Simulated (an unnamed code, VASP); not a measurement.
**AlGaAs2 in VASP and in the unnamed code**

```
Al Ga As
1.0
     4.57786    0.00000    0.00000
    -2.28893    3.96454    0.00000
     0.00000    0.00000    5.49966
Al Ga As
1 1 2
Direct
  0.00000 0.00000 0.90546
  0.00000 0.00000 0.41634
  0.33333 0.66667 0.21121
  0.66667 0.33333 0.21121
```

Alike in both runs: task single point; functional PBE; k mesh 6 × 6 × 4; occupations gaussian, width 0.1 eV; no spin polarisation.

|  | VASP | unnamed code |
| --- | --- | --- |
| version | VASP 6.6.1 | unnamed code |
| potentials or method | VASP PAW PBE potentials, release 64 (Al, Ga_d, As) | scalar-relativistic, plane waves, PAW |
| plane-wave cutoff (eV) | 520 | 420 |
| valence electrons in the cell | 26 | 46 |

The unnamed code gave:

- gap on the k mesh at the Fermi level (eV): none
- pressure (GPa): 1.4
- largest component of the traceless stress (GPa): 4.82
- rms of the force components (eV/Å): 0.279

Task: What did VASP give for the same quantities?

Result: gap on the k mesh at the Fermi level (eV): none; pressure (GPa): 1.5; largest component of the traceless stress (GPa): 4.88; rms of the force components (eV/Å): 0.281.

Atom by atom the forces differ by 0.003 eV/Å (rms over components). A gap of «none» marks a metal or a gap that the smearing closes. With one functional, cell and mesh, what is left measures potentials, basis and numerics. The two sets of potentials don't hold the same shells in valence.

How long it took:

|  | VASP | unnamed code |
| --- | --- | --- |
| wall time | not given | 2.4 s |
| run on | 1 core | 1 thread |
| processor | Intel Xeon Platinum 8375C (Ice Lake) | Intel Xeon Platinum 8559C (Emerald Rapids) |
| launch command | `mpirun -np 1 vasp_std > vasp.out` | `dft run input.yaml --threads 1 --pin off --max-ram 2560MiB --backend cpu --events-out ev --progress --plain --runs-dir out` |

Each time is that of a single run on a shared host, so it is rough. A time includes anything else that the run computed. The unnamed code was a development build.
